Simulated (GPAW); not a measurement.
Crystal: CuO.

```
CELL_PARAMETERS angstrom
2.83633 0.00000 0.00000
-1.41816 2.45633 0.00000
0.00000 0.00000 2.76811
ATOMIC_POSITIONS crystal
Cu 0.00000 0.00000 0.00000
O 0.66667 0.33333 0.50000
```

Measurements of this composition are mostly on another form, of space group No. 15.

Base run:

* Program: GPAW 26.7.0
* Functional: PBE
* Potentials or basis: GPAW PAW data sets (gpaw-data 1.2.1)
* Cutoff: 800 eV
* Basis: pw
* k mesh: 8 × 8 × 7
* Occupations: fermi-dirac, width 0.05 eV
* Spin: no spin polarisation

Its results: pressure 0.7 GPa.

Question: The run is repeated on the same cell with these changes: functional from PBE to SCAN. What comes out?

Answer: Pressure -7.2 GPa.

Caveats: with this Cu data set, volumes or pressures lay over 1.5 % or 2 GPa off other programs in two to four cells of ten; an odd number of electrons without spin polarisation forces a metal; a magnetic or distorted state may lie lower; the run has no spin polarisation; the PAW data sets were made with another functional, which shifts forces and pressure a little (some runs).

Wall times with 2 atoms in the input: PBE band structure, 43 s; SCAN band structure, 93 s. They ran on one thread of Intel Xeon Platinum 8259CL (Skylake/Cascade Lake). This isn't a like-for-like benchmark. The hosts were shared with other jobs, which can slow a run.
